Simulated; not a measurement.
# Notes on HfGe₂

```
CELL_PARAMETERS angstrom
3.90726 0.00000 0.00000
1.95363 -7.72059 0.00000
0.00000 0.00000 -3.87767
ATOMIC_POSITIONS crystal
Ge 0.75000 0.50000 0.75000
Ge 0.25000 0.50000 0.25000
Hf 0.10600 0.78800 0.75000
Hf 0.89400 0.21200 0.25000
Ge 0.44100 0.11800 0.75000
Ge 0.55900 0.88200 0.25000
```

Level: PBE, no spin polarisation; 420 eV; 8×8×8 Γ-centred mesh; fermi-dirac occupations (width 0.1 eV); the program, fixed geometry.

- Electronic structure: It is a metal, with about 1.2 states/eV a cell as the mean within 0.25 eV of the Fermi level, mostly Hf d (48 %) and Ge p (35 %).
- Formation energy: -0.44 eV an atom against the elements' usual phases (free molecules for gases, crystals otherwise, with no correction for O₂ or N₂), so it is bound against them; other compounds may still compete. Relaxing would lower it.
- Charges: Bader charges in e: Hf +1.41, Ge -0.87 to -0.54. In the mean Hf gives up most and Ge takes most.
- Stress: The pressure is -6.7 GPa (compression positive), so with the atoms held at these fractions the cell would first shrink.

Origin: a known structure type with other elements, at an estimated volume, so it need not be a known compound.

Timing: the run behind this (6 atoms in its input) needed 2.4 min of wall time on one thread (processor not recorded). The program was a development build.
